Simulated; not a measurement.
A generator proposed this cell of Mg3NiS4.

```xyz
8
Lattice="3.8022 0.0000 0.0000 0.0000 3.8022 0.0000 0.0000 0.0000 10.7543" Properties=species:S:1:pos:R:3 pbc="T T T"
Mg    0.0000    0.0000    8.0657
Mg    0.0000    0.0000    2.6886
Mg    1.9011    1.9011    5.3772
Ni    1.9011    1.9011    0.0000
S     0.0000    0.0000    0.0000
S     1.9011    1.9011    2.6886
S     0.0000    0.0000    5.3772
S     1.9011    1.9011    8.0657
```

Theory: DFT PBE, scalar-relativistic, plane waves, PAW. Plane waves to 420 eV, a k mesh through Γ of 4×4×2 on the computed 8-atom cell and Gaussian smearing (0.10 eV); collinear spin from starting moments 0.0 0.0 0.0 2.0 0.0 0.0 0.0 0.0 μB.

The zero of energy is the elements' standard structures at the same level; no fitted shifts are applied.

Question: What does a single point on this coarse mesh give?

Answer: The pressure is -8.0 GPa (the mean over three directions, positive in compression), the largest force is 0.43 eV/Å, and the energy is −0.97 eV/atom against the elements. The shortest distance is 2.69 Å.

Question: Is it a good guess?

Answer: A fair one: relaxing gains under 0.1 eV/atom (the start's value is from the coarse mesh, so the gain is rough) in 13 ionic steps and ends at −1.07 eV/atom on the finer mesh. The symmetry stays P4/mmm (No. 123). The volume per atom shrinks by 13.9 %, from 19.4 to 16.7 Å³. The shortest distance goes from 2.69 Å (Mg–S and Ni–S) to 2.36 Å (Ni–S). Conventional cell: a = 3.637 Å, c = 10.115 Å. Mg on a site of symmetry 4mm has 6 S at 2.45–2.61 Å; Ni has 2 S at 2.36 Å and 4 S at 2.57 Å; S on a site of symmetry 4/mmm has 2 Mg at 2.45 Å and 4 Ni at 2.57 Å; 3 more sites not described.

The last run used a 10×10×4 mesh (in the run's order of axes) for its 8-atom cell and Gaussian smearing of 0.10 eV. No Hubbard U is applied to the 3d shell of Ni. The reference form of S is held partly by dispersion forces, which this level lacks. Trial moments died out on the coarse mesh, so the last step has no spin; another magnetic start might hold. The relaxation can't lower the symmetry of the start, and the grade says only how near the guess is to its own end. Symmetry constrained the relaxation, so the result can be a saddle point.

Wall times with 8 atoms in the input, where recorded: PBE single point, 6.8 s; PBE cell relaxation (3 runs), 25 to 36 s each. They ran on one thread of AMD EPYC 9R45 (Zen 5). Launch command: `dft run input.yaml --threads 1 --pin off --max-ram 2560MiB --backend cpu --events-out ev --progress --plain --runs-dir out`. The times give a sense of scale, and aren't a controlled comparison. The hosts were shared with other jobs. The program was a development build.
